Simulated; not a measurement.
input.yaml

```yaml
crystal:
  lattice:
    - [-1.7580134638, 1.7653498992, 1.3473958304]
    - [1.7653498992, -1.7580134638, 1.3473958304]
    - [2.949918463, 2.949918463, -1.3339591354]
  atoms:
    - { symbol: Mn, position: [0.0009474629, 0.9990525371, 0.0], spin: 3.412 }
    - { symbol: Mn, position: [0.7490525371, 0.2509474629, 0.5], spin: -3.412 }
hamiltonian:
  xc: r2scan
  pseudopotentials:
    kind: paw
    paw:
      Mn: "pseudopotentials/Mn.paw"
basis:
  ecutwfc: 500
  fft_grid_basis: typed
kpoints:
  mp_grid: { grid: [15, 15, 9], shift: [0, 0, 0] }
magnetization:
  spin_polarized: true
scf:
  occupations: { method: fermi_dirac, width: 0.05 }
  lower_state_search: "off"
output:
  stress: true
  write_density: true
  write_potential: true
  elf: true
  volumetric_format: npy
```

and its output:

```
Engine: dft, x86_64-unknown-linux-gnu
Pseudopotentials: kind: paw
Pseudopotential: Mn, paw, valence charge 15, recommended cutoff 500 eV (meta_gga) 
Functional definition: r2SCAN
  parameter k0 = 0.174
  parameter k1 = 0.065
  parameter a1 = 4.9479
  exchange = r2scan_x(k0 = k0, k1 = k1, a1 = a1)
  correlation = r2scan_c
Crystal: 2 atoms, lattice volume = 28.043 Å³
Basis set: ecut = 500 eV, 691 PW (Γ), exchange–correlation on 96×96×128 points (64 copies of the dense FFT grid, shifted against one another)
Bands: 23, of which v1, the nominal top of the filled ones, is band 15 counted from 1 (14 counted from 0)
Symmetry: 2 space group operations
Space group: C2 (ITA 5), of the structure as read, at distance tolerance 3.0e-5 Å
Magnetic group: BNS 15.88 (UNI 95), of the structure as read, at distance tolerance 3.0e-5 Å
k-points: 544 of 2025 (time reversal used)
Non-local potential: Mn, projectors of the file, l = 0: 3, l = 1: 2, l = 2: 3, l = 3: 1
PAW form: soft (Blöchl's): semilocal exchange-correlation on the pseudo side does not see the compensation charge
PAW frozen core: Mn, regenerated for the run's functional (the file was generated under x = pbe(κ = 0.804, μ = 0.2195149727645171), c = pbe(β = 0.06672455060314922))
PAW one-centre angular grid: Mn, 590 points (default); XC on 160 Gauss nodes
Initial density: superposition of atomic densities (chi_scale 0.1, normalization cell)
Starting moments: Σ|m| = 6.824 μB on 2 of 2 sites
Starting magnetic order: antiferromagnet; an inversion exchanges its spin sublattices: spin-degenerate at every k-point
Initial wavefunctions: pseudopotential atomic-orbital guess
Functional: x = r2scan, c = r2scan; τ floored in thin density (d = 2e-4 eV/Å³)
iter 1 solved again at ethr=1.00e-3 eV; its pass at ethr=3.10e-3 eV (dr2=3.00e-1 eV) is discarded
SCF iter   1: F=-7807.335808 eV  HF=-7807.347533 eV  |F-HF|=1.17e-2  |Δ(HF+E_count)|=         —  Δρ=2.60e-2 (↑2.60e-2 ↓2.60e-2)  dr2=3.00e-1  dr2_τ=8.60e-3  dr2_m=7.51e-2  M=-0.000 μB ∫|m|=6.780 μB  β_m=0.30  ethr=1.00e-3  ⟨swp⟩=1.1  Hψ=133458  notcnv=0
Mixer restart at iter 1: flushing history
spin-set hold released at iteration 1 (the charge has settled, or the pull on large starting moments outlasts its swing): the magnetisation degrees of freedom join the quasi-Newton model from the next iteration; the mixer history was flushed
SCF iter   2: F=-7807.527657 eV  HF=-7807.466823 eV  |F-HF|=6.08e-2  |Δ(HF+E_count)|=   1.19e-1  Δρ=2.11e-2 (↑2.11e-2 ↓2.11e-2)  dr2=5.57e-2  dr2_τ=3.05e-3  dr2_m=9.07e-2  M=0.000 μB ∫|m|=6.885 μB  β_m=0.30  ethr=1.00e-3  ⟨swp⟩=2.6  Hψ=45453  notcnv=0  defer=4  κ⁻¹=1.0e0(r=1)
SCF iter   3: F=-7807.562078 eV  HF=-7807.515659 eV  |F-HF|=4.64e-2  |Δ(HF+E_count)|=   4.88e-2  Δρ=1.75e-2 (↑1.75e-2 ↓1.75e-2)  dr2=1.57e-2  dr2_τ=1.46e-3  dr2_m=6.93e-2  M=-0.000 μB ∫|m|=6.975 μB  β_m=0.30  ethr=1.86e-4  ⟨swp⟩=2.3  Hψ=47040  notcnv=0  defer=1056  κ⁻¹=5.6e-2(r=2)
SCF iter   4: F=-7807.582971 eV  HF=-7807.575075 eV  |F-HF|=7.90e-3  |Δ(HF+E_count)|=   5.94e-2  Δρ=9.15e-3 (↑9.14e-3 ↓9.15e-3)  dr2=3.12e-3  dr2_τ=3.40e-4  dr2_m=2.01e-2  M=0.000 μB ∫|m|=7.107 μB  β_m=0.30  ethr=5.22e-5  ⟨swp⟩=2.3  Hψ=53287  notcnv=0  defer=1204  κ⁻¹=1.7e-2(r=3)
SCF iter   5: F=-7807.588851 eV  HF=-7807.588237 eV  |F-HF|=6.14e-4  |Δ(HF+E_count)|=   1.32e-2  Δρ=3.01e-3 (↑3.01e-3 ↓2.97e-3)  dr2=1.23e-3  dr2_τ=6.40e-5  dr2_m=1.75e-3  M=-0.000 μB ∫|m|=7.189 μB  β_m=0.30  ethr=1.04e-5  ⟨swp⟩=2.1  Hψ=53006  notcnv=0  defer=1488  κ⁻¹=1.0e-3(r=4)
SCF iter   6: F=-7807.590059 eV  HF=-7807.589764 eV  |F-HF|=2.94e-4  |Δ(HF+E_count)|=   1.53e-3  Δρ=1.00e-3 (↑8.52e-4 ↓1.00e-3)  dr2=3.24e-4  dr2_τ=5.63e-6  dr2_m=6.26e-5  M=0.001 μB ∫|m|=7.228 μB  β_m=0.30  ethr=4.11e-6  ⟨swp⟩=2.4  Hψ=51573  notcnv=0  defer=1610  κ⁻¹=2.3e-4(r=5)
SCF iter   7: F=-7807.589983 eV  HF=-7807.590078 eV  |F-HF|=9.44e-5  |Δ(HF+E_count)|=   3.13e-4  Δρ=8.15e-4 (↑8.15e-4 ↓7.22e-4)  dr2=4.42e-4  dr2_τ=2.91e-6  dr2_m=3.20e-5  M=-0.002 μB ∫|m|=7.236 μB  β_m=0.30  ethr=1.08e-6  ⟨swp⟩=2.1  Hψ=36678  notcnv=0  defer=1610  κ⁻¹=1.2e-4(r=6)
SCF iter   8: F=-7807.590333 eV  HF=-7807.590242 eV  |F-HF|=9.10e-5  |Δ(HF+E_count)|=   1.65e-4  Δρ=3.87e-4 (↑3.87e-4 ↓3.83e-4)  dr2=3.08e-5  dr2_τ=8.14e-7  dr2_m=2.07e-5  M=0.000 μB ∫|m|=7.242 μB  β_m=0.30  ethr=1.08e-6  ⟨swp⟩=2.0  Hψ=34780  notcnv=0  defer=1610  κ⁻¹=5.2e-5(r=7)
SCF iter   9: F=-7807.590369 eV  HF=-7807.590347 eV  |F-HF|=2.25e-5  |Δ(HF+E_count)|=   1.04e-4  Δρ=2.20e-4 (↑2.20e-4 ↓2.20e-4)  dr2=9.17e-6  dr2_τ=1.95e-7  dr2_m=8.56e-6  M=0.000 μB ∫|m|=7.245 μB  β_m=0.30  ethr=1.03e-7  ⟨swp⟩=2.0  Hψ=39781  notcnv=0  defer=1610  κ⁻¹=5.9e-6(r=8)
SCF iter  10: F=-7807.590389 eV  HF=-7807.590381 eV  |F-HF|=7.98e-6  |Δ(HF+E_count)|=   3.48e-5  Δρ=1.22e-4 (↑1.20e-4 ↓1.22e-4)  dr2=1.25e-6  dr2_τ=5.02e-8  dr2_m=2.94e-6  M=-0.000 μB ∫|m|=7.249 μB  β_m=0.30  ethr=3.06e-8  ⟨swp⟩=2.0  Hψ=38982  notcnv=0  defer=1610  κ⁻¹=1.3e-5(r=8)
SCF iter  11: F=-7807.590396 eV  HF=-7807.590394 eV  |F-HF|=1.90e-6  |Δ(HF+E_count)|=   1.22e-5  Δρ=5.33e-5 (↑5.32e-5 ↓5.33e-5)  dr2=1.00e-6  dr2_τ=1.15e-8  dr2_m=3.72e-7  M=0.000 μB ∫|m|=7.250 μB  β_m=0.30  ethr=4.18e-9  ⟨swp⟩=2.1  Hψ=40430  notcnv=0  defer=1610  κ⁻¹=1.4e-6(r=8)
SCF iter  12: F=-7807.590396 eV  HF=-7807.590396 eV  |F-HF|=2.75e-7  |Δ(HF+E_count)|=   2.20e-6  Δρ=3.11e-5 (↑3.11e-5 ↓3.10e-5)  dr2=5.00e-7  dr2_τ=3.81e-9  dr2_m=9.25e-8  M=-0.000 μB ∫|m|=7.250 μB  β_m=0.30  ethr=3.34e-9  ⟨swp⟩=2.0  Hψ=33071  notcnv=0  defer=1610  κ⁻¹=2.1e-6(r=8)
SCF iter  13: F=-7807.590396 eV  HF=-7807.590396 eV  |F-HF|=1.19e-7  |Δ(HF+E_count)|=   3.79e-7  Δρ=1.12e-5 (↑1.12e-5 ↓1.11e-5)  dr2=3.48e-8  dr2_τ=6.85e-10  dr2_m=1.38e-8  M=-0.000 μB ∫|m|=7.250 μB  β_m=0.30  ethr=3.33e-10  ⟨swp⟩=10.3  Hψ=155787  notcnv=0  κ⁻¹=4.8e-7(r=8)
```

The run was cut off at its time limit.

Time and hardware: the r2SCAN equation of state behind this (2 atoms in its input) was stopped at its time limit after 3.4 min of wall time on 2 threads of Intel Xeon Platinum 8259CL (Skylake/Cascade Lake). Command: `dft run input.yaml --threads 2 --pin off --max-ram 6144MiB --backend cpu --events-out ev --progress --plain --runs-dir out`. The host was shared, and the program was a development build.
